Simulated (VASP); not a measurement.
# ZrO2 (strained rutile), PBE single-point calculation: the unnamed code's output and VASP's

```
Zr O
1.0
     4.77042    0.00000    0.00000
     0.00000    4.77042    0.00000
     0.00000    0.00000    3.19205
Zr O
2 4
Direct
  0.00000 0.00000 0.00000
  0.50000 0.50000 0.50000
  0.30463 0.30463 0.00000
  0.19537 0.80463 0.50000
  0.80463 0.19537 0.50000
  0.69537 0.69537 0.00000
```

The unnamed code printed

```
SCF 1 converged in 6 iterations: F = -10647.505393 eV  dr2 = 1.39e-8
  greatest PAW one-centre occupation: 0.995 electrons in one spin orbital (limit 2), on the Zr atom at site 1 (counted from 0), in its partial waves of l = 0
NSCF: frozen V_eff on 6 k-points
SCF converged after 6 iterations
Free energy (F): -10647.505393 eV
Harris-Foulkes:  -10647.505393 eV  (|F-HF|=1.94e-8)
Internal energy: -10647.505393 eV  (E = F + TS)
E sigma→0 (E₀):  -10647.505393 eV
Fermi energy:    11.758107 eV
--- Per-component energies (eV) ---
  E_band       = -210.632901
  E_kinetic    = 1383.828733
  E_local      = -2686.144824  (includes V_loc(G=0)·N_el)
  E_nonlocal   = 342.658015
  E_hartree    = 908.665730
  E_xc         = -625.248523
  E_vxc        = -767.238764  (∫ρ·V_xc dr)
  E_paw        = -6538.744944  (= ΣΔE_a)
  E_vpaw       = -301.079836  (= ΣTr[D̂ρ^β])
  E_aug_tail   = 0.010081  (compensation charges beyond the density's cutoff)
  E_ewald      = -3432.529661
  E_smearing   = -0.000000  (= −TS)
  E_closure    = 0.000000  (closes the sum)
  Σ components = -10647.505393   (vs F -10647.505393, Δ=0.00e0)
--- Forces (eV/Å), atoms counted from 1 ---
  atom   1  Zr     0.00000000    -0.00000000     0.00000000
  atom   2  Zr     0.00000000     0.00000000     0.00000000
  atom   3  O     -0.01570002    -0.01570002     0.00000000
  atom   4  O      0.01570002    -0.01570002     0.00000000
  atom   5  O     -0.01570002     0.01570002     0.00000000
  atom   6  O      0.01570002     0.01570002     0.00000000
  max |Σ_I F_I| component: 1.04e-17 eV/Å
--- Stress (GPa, compression-positive) ---
       16.754056       0.000000       0.000000
        0.000000      16.754056       0.000000
        0.000000       0.000000      20.097743
  P = ⅓ Tr σ = 17.8686 GPa (178.686 kbar)
--- Band table (eV; the first three rows and the last of 50) ---
  k-point 0: bands = ["-37.4375", "-37.3914", "-16.0423", "-16.0423", "-15.4726", "-15.4726", "-15.3315", "-15.2253", "-7.4687", "-7.0305", "-5.4012", "-5.4012", "4.6782", "4.8315", "5.3525", "6.1857", "6.1857", "8.1968", "8.1968", "8.4107", "9.1165", "9.3302", "9.3302", "9.8633", "13.6800", "13.8682", "14.5624", "14.8731", "14.8731"]
  k-point 1: bands = ["-37.4261", "-37.3834", "-15.9960", "-15.9960", "-15.4934", "-15.4685", "-15.4685", "-15.4009", "-7.2449", "-6.8425", "-5.5635", "-5.5635", "4.8871", "5.0981", "5.5114", "6.2181", "6.2181", "8.0202", "8.3480", "8.3480", "8.6428", "9.1650", "9.1650", "9.7416", "14.0614", "14.0919", "14.4649", "14.8875", "14.8875"]
  k-point 2: bands = ["-37.3976", "-37.3648", "-15.8761", "-15.8761", "-15.8558", "-15.7932", "-15.4636", "-15.4636", "-6.7263", "-6.4204", "-5.9449", "-5.9449", "5.3979", "5.7740", "5.9756", "6.3413", "6.3413", "7.2094", "7.7658", "8.4684", "8.4684", "8.9245", "8.9245", "9.3169", "14.3627", "14.4516", "14.8874", "15.0685", "15.0685"]
  k-point 49: bands = ["-37.3473", "-37.3473", "-16.2988", "-16.2988", "-15.6742", "-15.6742", "-15.4993", "-15.4993", "-6.5162", "-6.5162", "-5.8772", "-5.8772", "5.8682", "5.8682", "6.3913", "6.3913", "6.7494", "6.7494", "7.9493", "7.9493", "8.6826", "8.6826", "9.4111", "9.4111", "14.5552", "14.5552", "15.3818", "15.3818", "15.7143"]
```

The two codes use different PAW datasets and cutoffs. VASP's cell holds 48 valence electrons and the unnamed code's 48. The unnamed code's stress includes a Pulay correction; VASP's doesn't.

Question: What does VASP give for the same cell and level of theory?

Answer: gap between bands v and c 3.81 eV; least direct gap 3.81 eV; pressure 18.3 GPa; largest force 0.03 eV/Å.

From OUTCAR

```
k-points           NKPTS =     50   k-points in BZ     NKDIM =     50   number of bands    NBANDS=     33

   NELECT =      48.0000    total number of electrons

   dimension x,y,z NGX =    36 NGY =   36 NGZ =   24
   dimension x,y,z NGXF=    72 NGYF=   72 NGZF=   48

  energy-cutoff  :      520.00
  volume of cell :       72.64
      direct lattice vectors                 reciprocal lattice vectors
     4.770419260  0.000000000  0.000000000     0.209625181  0.000000000  0.000000000
     0.000000000  4.770419260  0.000000000     0.000000000  0.209625181  0.000000000
     0.000000000  0.000000000  3.192050789     0.000000000  0.000000000  0.313278223

 k-points in reciprocal lattice and weights: KPOINTS created by Atomic Simulation Env
   0.00000000  0.00000000  0.00000000       0.003
   0.16666667  0.00000000  0.00000000       0.014
   0.33333333  0.00000000  0.00000000       0.014
   0.50000000  0.00000000  0.00000000       0.007
   0.16666667  0.16666667  0.00000000       0.014
   0.33333333  0.16666667  0.00000000       0.028
   0.50000000  0.16666667  0.00000000       0.014
   0.33333333  0.33333333  0.00000000       0.014
   ...

 E-fermi :   5.9380

 k-point     1 :       0.0000    0.0000    0.0000
  band No.  band energies     occupation
      1     -41.9314      2.00000
      2     -41.8853      2.00000
      3     -20.5333      2.00000
      4     -20.5333      2.00000
      5     -19.9638      2.00000
      6     -19.9638      2.00000
      7     -19.8184      2.00000
      8     -19.7138      2.00000
      9     -11.9481      2.00000
     10     -11.5113      2.00000
     11      -9.8853      2.00000
     12      -9.8853      2.00000
     13       0.1984      2.00000
     14       0.3487      2.00000
     15       0.8715      2.00000
     16       1.7048      2.00000
     17       1.7048      2.00000
     18       3.7160      2.00000
     19       3.7160      2.00000
     20       3.9293      2.00000
     21       4.6344      2.00000
     22       4.8488      2.00000
     23       4.8488      2.00000
     24       5.3848      2.00000
     25       9.1908      0.00000
     26       9.3791      0.00000
     27      10.0775      0.00000
     28      10.3895      0.00000
     29      10.3895      0.00000
     30      12.3373      0.00000
     31      12.8746      0.00000
     32      13.2657      0.00000
     33      15.9176      0.00000

 k-point     2 :       0.1667    0.0000    0.0000
  band No.  band energies     occupation
      1     -41.9283      2.00000
      2     -41.8883      2.00000
      3     -20.5028      2.00000
      4     -20.4989      2.00000
      5     -20.0090      2.00000
      6     -20.0043      2.00000
      7     -19.8114      2.00000
      8     -19.7208      2.00000
      9     -11.8250      2.00000
     10     -11.4260      2.00000
     11     -10.0171      2.00000
     12      -9.9953      2.00000
     13       0.4017      2.00000
     14       0.5531      2.00000
     15       1.0479      2.00000
     16       1.7266      2.00000
     17       1.7342      2.00000
     18       3.4771      2.00000
     19       3.6279      2.00000
     20       3.8952      2.00000
     21       4.4625      2.00000
     22       4.5046      2.00000
     23       4.6329      2.00000
     24       5.2861      2.00000
     25       9.3480      0.00000
     26       9.5649      0.00000
     27      10.2579      0.00000
     28      10.5408      0.00000
     29      10.5587      0.00000
     30      12.6438      0.00000
     31      12.6587      0.00000
     32      13.4793      0.00000
     33      15.7625      0.00000

 k-point     3 :       0.3333    0.0000    0.0000
  band No.  band energies     occupation
      1     -41.9198      2.00000
      2     -41.8967      2.00000
      3     -20.4164      2.00000
      4     -20.4048      2.00000
      5     -20.1242      2.00000
      6     -20.1110      2.00000
      7     -19.7922      2.00000
      8     -19.7399      2.00000
      9     -11.4996      2.00000
     10     -11.2123      2.00000
     11     -10.3439      2.00000
     12     -10.2732      2.00000
     13       0.9296      2.00000
     14       1.0467      2.00000
     15       1.5857      2.00000
     16       1.7773      2.00000
     17       1.7919      2.00000
     18       2.9359      2.00000
     19       3.1466      2.00000
     20       3.5477      2.00000
     21       3.8624      2.00000
     22       4.2154      2.00000
     23       4.4958      2.00000
     24       5.0192      2.00000
     25       9.6480      0.00000
     26       9.8366      0.00000
     27      10.7571      0.00000
     28      10.8715      0.00000
     29      10.9042      0.00000
     30      12.0797      0.00000
     31      13.4395      0.00000
     32      14.0947      0.00000
     33      15.5354      0.00000

 ...

  Total        7.7505748      7.7505748      9.3557413      0.0000000      0.0000000      0.0000000
  in kB      170.9470465    170.9470465    206.3506757      0.0000000      0.0000000      0.0000000
  external PRESSURE =     182.7482562 kB  Pullay stress =       0.0000000 kB

 POSITION                                       TOTAL-FORCE (eV/Angst)
 -----------------------------------------------------------------------------------
      0.00000      0.00000      0.00000         0.000000     -0.000000      0.000000
      2.38521      2.38521      1.59603         0.000000     -0.000000      0.000000
      1.45323      1.45323      0.00000        -0.021507     -0.021507      0.000000
      0.93197      3.83844      1.59603         0.021507     -0.021507      0.000000
      3.83844      0.93197      1.59603        -0.021507      0.021507      0.000000
      3.31718      3.31718      0.00000         0.021507      0.021507      0.000000
 -----------------------------------------------------------------------------------
    total drift:                                0.000000      0.000000      0.000000

  FREE ENERGIE OF THE ION-ELECTRON SYSTEM (eV)
  ---------------------------------------------------
  free  energy   TOTEN  =       -56.9760749098 eV

  energy  without entropy=      -56.9760749098  energy(sigma->0) =      -56.97607491
```

The PBE single point behind this (6 atoms in its input) took 75 s of wall time on one MPI rank of Intel Xeon Platinum 8488C. The command was `mpirun -np 1 vasp_std`. The host was shared with other jobs.
